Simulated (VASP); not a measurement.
VASP 6.6.1 run: Mg₂Sn

INCAR

```
LCHARG = .FALSE.
NSW = 0
PREC = Accurate
ISIF = 2
LWAVE = .FALSE.
NELM = 71
ENCUT = 520
EDIFF = 1E-7
GGA = PE
LASPH = .TRUE.
LREAL = .FALSE.
SIGMA = 0.02
NBANDS = 16
ISMEAR = -5
IBRION = -1
```

KPOINTS

```
KPOINTS created by Atomic Simulation Environment
0
Gamma
2 1 1
0 0 0
```

POSCAR

```
Sn Mg
 1.0000000000000000
     0.0000000000000000    3.3799352820999999    3.5151326934000000
     3.3799352820999999    0.0000000000000000    3.5151326934000000
     3.3799352820999999    3.3799352820999999    0.0000000000000000
 Sn  Mg
   1   2
Cartesian
  0.0000000000000000  0.0000000000000000  0.0000000000000000
  1.6899676410499997  1.6899676410499997  1.7575663466999998
  5.0699029231499990  5.0699029231499990  5.2726990401000000
```

The recommended PBE PAW datasets give the neutral cell 18 valence electrons.

Command

```
mpirun -np 1 vasp_std
```

Standard output (part)

```
POSCAR found type information on POSCAR SnMg
 POSCAR found :  2 types and       3 ions
 LDA part: xc-table for (Slater+PW92), standard interpolation
|     Your reciprocal lattice and k-lattice belong to different lattice       |
|     classes:                                                                |
|        The reciprocal lattice is body-centered tetragonal,                  |
|        whereas your k-lattice is base-centered monoclinic.                  |
|     Results are often still useful ...                                      |
|     EEEEEEE  RRRRRR   RRRRRR   OOOOOOO  RRRRRR      ###     ###     ###     |
|     E        R     R  R     R  O     O  R     R     ###     ###     ###     |
|     E        R     R  R     R  O     O  R     R     ###     ###     ###     |
|     EEEEE    RRRRRR   RRRRRR   O     O  RRRRRR       #       #       #      |
|     E        R    R   R    R   O     O  R    R      ###     ###     ###     |
|     EEEEEEE  R     R  R     R  OOOOOOO  R     R     ###     ###     ###     |
|     IBZKPT: tetrahedron method fails for NKPT<4. NKPT = 2                   |
|       ---->  I REFUSE TO CONTINUE WITH THIS SICK JOB ... BYE!!! <----       |
```

VASP stopped before the first electronic step.

The fault: tetrahedra on too few k points.

The run took about 0.8 s on one core of a shared host (Intel Xeon Platinum 8488C).
